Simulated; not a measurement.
K3Te: from a trial structure to a relaxed crystal

Method: DFT PBE, scalar-relativistic, plane waves, PAW. Cutoff 420 eV, Γ-centred k mesh, Gaussian smearing, no spin polarisation in the final step.

The start puts K3Te on the Li3N structure type (P6/mmm, No. 191), with Te in place of N, K in place of Li, at a guessed volume.

```
CELL_PARAMETERS angstrom
5.46878 0.00000 0.00000
-2.73439 4.73610 0.00000
0.00000 0.00000 5.77173
ATOMIC_POSITIONS crystal
K 0.00000 0.00000 0.50000
K 0.33333 0.66667 0.00000
K 0.66667 0.33333 0.00000
Te 0.00000 0.00000 0.00000
```

Steps on the 6×6×4 mesh (4 atoms). 6 of 6 steps are shown, and the free energy counts from the last. Trial steps that were taken back and renewals of the plane-wave basis can be among the rows.

| step | ΔF (meV/atom) | V (Å³/atom) | P (GPa) |
| --- | --- | --- | --- |
| 1 | 446.1 | 37.37 | 9.83 |
| 2 | 224.9 | 41.90 | 5.70 |
| 3 | 85.9 | 47.21 | 2.81 |
| 4 | 21.4 | 52.82 | 0.93 |
| 5 | 10.6 | 57.34 | -0.16 |
| 6 | 0.0 | 57.34 | 0.21 |

A final relaxation ran on a 12×12×8 mesh. The relaxed crystal, P6/mmm (No. 191):

Space group P6/mmm (No. 191). a = 6.249 Å, b = 6.249 Å, c = 6.955 Å, α = 90.00°, β = 90.00°, γ = 120.00°
```json
{"atom": "K", "site": "1b", "symmetry": "6/mmm", "x": "0.0000", "y": "0.0000", "z": "0.5000"}
{"atom": "K", "site": "2c", "symmetry": "-6m2", "x": "0.3333", "y": "0.6667", "z": "0.0000"}
{"atom": "Te", "site": "1a", "symmetry": "6/mmm", "x": "0.0000", "y": "0.0000", "z": "0.0000"}
```

| Item | Value |
| --- | --- |
| Volume per atom | 58.81 Å³ |
| Density | 1.73 g/cm³ |
| Energy over the elements | -0.64 eV/atom |
| Gap on the 12×12×8 mesh | 0 eV (a metal) |

The zero of energy is the elements' standard structures at the same level; no fitted shifts are applied.

The final run used a 12×12×8 mesh on its 4-atom cell and 0.10 eV smearing. The k mesh leaves about 4 meV/atom of noise in metals. Spin–orbit coupling is left out.

Symmetry constrained the relaxation, so the result can be a saddle point.

Cost: 3 runs of about 2.7 core-minutes in all, on Arm Neoverse V1 (shared hosts).